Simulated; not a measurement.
## Yb, dhcp: geometry optimisation

Level of theory: DFT, RPBE, plane waves (420 eV) with PAW, scalar-relativistic. (PAW data from PBE, frozen cores regenerated.)

k-point mesh 9×9×3, Fermi-Dirac smearing 0.1 eV, no spin polarisation. Cell and atoms relax.

Starting structure:

```
Yb
1.0
     3.87932    0.00000    0.00000
    -1.93966    3.35959    0.00000
     0.00000    0.00000   12.66987
Yb
4
Cartesian
  0.0000 0.0000 0.0000
  0.0000 0.0000 6.3349
  0.0000 2.2397 3.1675
  1.9397 1.1199 9.5024
```

Task: The pressure at the start is -0.9 GPa. By how much does the volume change?

Result: From 41.28 to 38.84 Å³ per atom, -5.9 %. The final cell has a = 3.797 Å, c = 12.446 Å (c/a = 3.278).

Task: How much energy does the relaxation gain?

Result: 6.7 meV per atom.

The RPBE relaxation behind this (4 atoms in its input) took 25 s (wall time) on 2 threads (processor not recorded). The program was a development build.
